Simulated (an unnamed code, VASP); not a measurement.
# Ta2C3 in VASP and in the unnamed code

```
CELL_PARAMETERS angstrom
4.12160 0.00000 0.00000
0.00000 4.12160 0.00000
0.00000 0.00000 4.95462
ATOMIC_POSITIONS crystal
Ta 0.00000 0.00000 0.59137
Ta 0.00000 0.00000 0.14571
C 0.50000 0.00000 0.80792
C 0.00000 0.50000 0.80792
C 0.50000 0.50000 0.21939
```

Alike in both runs: task relaxation of cell and atoms; functional PBE; k mesh 4 × 4 × 4; occupations gaussian, width 0.1 eV; no spin polarisation.

|  | VASP | unnamed code |
| --- | --- | --- |
| version | VASP 6.6.1 | unnamed code |
| potentials or method | VASP PAW PBE potentials, release 64 (Ta_pv, C) | scalar-relativistic, plane waves, PAW |
| plane-wave cutoff (eV) | 600 | 420 |
| valence electrons in the cell | 34 | 38 |

The unnamed code gave:

- gap on the k mesh at the Fermi level, each at its own relaxed structure (eV): none
- relaxed volume (Å³/atom): 10.39
- relaxed cell length with the largest relative difference (Å): 2.970
- energy change over the relaxation (meV/atom): -2226

**Question.** What did VASP give for the same quantities?

**Answer.** gap on the k mesh at the Fermi level, each at its own relaxed structure (eV): none; relaxed volume (Å³/atom): 10.43; relaxed cell length with the largest relative difference (Å): 2.975; energy change over the relaxation (meV/atom): -2220.

A gap of «none» marks a metal or a gap that the smearing closes. The two sets of potentials don't hold the same shells in valence.

Caveats: the k mesh is coarse (spacing up to 0.38 Å⁻¹), so the values aren't converged; the volume moved by over 15 % (VASP). The runs have no spin-orbit coupling, so splittings on Ta are missing.

How long it took:

- unnamed code: 43 s of wall time on 1 thread of an Intel Xeon at 2.8 GHz (Skylake/Cascade Lake), started by `dft run input.yaml --threads 1 --pin off --max-ram 2560MiB --backend cpu --events-out ev --progress --plain --runs-dir out`.

Each run was timed once on a host shared with other jobs, which can slow it. The unnamed code's time covers its whole relaxation, of 16 steps. The unnamed code was a development build. These times show the scale of the cost.
